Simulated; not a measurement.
## What relativity does to BaSbPt

```
CELL_PARAMETERS angstrom
4.60420 0.00000 0.00000
-2.30210 3.98735 0.00000
0.00000 0.00000 4.94254
ATOMIC_POSITIONS crystal
Ba 0.00000 0.00000 0.00000
Sb 0.66667 0.33333 0.50000
Pt 0.33333 0.66667 0.50000
```

The cell comes from a relaxation on PAW files under the same functional, begun from a database entry that needn't be the ground state.

All-electron LAPW under PBE, with a Γ-centred 9×9×7 k mesh, Fermi–Dirac smearing of 0.05 eV, no spin polarisation. The basis error target is 0.5 meV/atom. The same cell is solved at each level of relativity (Schrödinger's equation, the scalar-relativistic one, Dirac's), and each level may then relax the cell.

The elements are taken as Ba bcc, Pt fcc, Sb A7, each relaxed on PAW files under the same functional and computed by the same method as the compound; zero-point and thermal terms are left out. Formation energies keep the scalar-relativistic cells of compound and elements, so at the other levels neither side is at rest.

| level | P at the cell (GPa) | gap (eV) | ΔE(formation) at the fixed cells (eV/atom) | relaxed V (Å³/atom) |
| --- | --- | --- | --- | --- |
| scalar-relativistic | 0.00 | 0.00 | ? | 30.25 |
| non-relativistic | 5.02 | 0.00 | ? | 32.37 |
| with spin–orbit coupling | -0.13 | 0.00 | -0.919 | – |

Task: Give the missing entry: row "scalar-relativistic", column "ΔE(formation) at the fixed cells (eV/atom)".

Result: -0.948.

Task: Fill in "ΔE(formation) at the fixed cells (eV/atom)" for the row "non-relativistic".

Result: -1.068.

Task: Does scalar relativity shrink or swell this crystal?

Result: It shrinks it by 6.5 % in volume against the non-relativistic cell.

Task: How do the Löwdin populations move when relativity is switched off?

Result: Sb 5s 1.74 → 1.69, Sb 5p 4.07 → 4.18, Pt 6s 0.99 → 0.80, Pt 5d 9.29 → 9.43 electrons an atom. The projections hold only the shells that the free atoms fill, so charge of other character is partly counted to these shells and partly left out.

Cost: 5 timed runs behind this (inputs of 3 atoms) needed 2.5 to 15 min of wall time each (median 3.1 min), on one thread of Arm Neoverse V2. Launch command: `dft run input.yaml --threads 1 --pin off --max-ram 3072MiB --backend cpu --events-out ev --progress --plain --runs-dir out`. The hosts were shared, and the program was a development build.
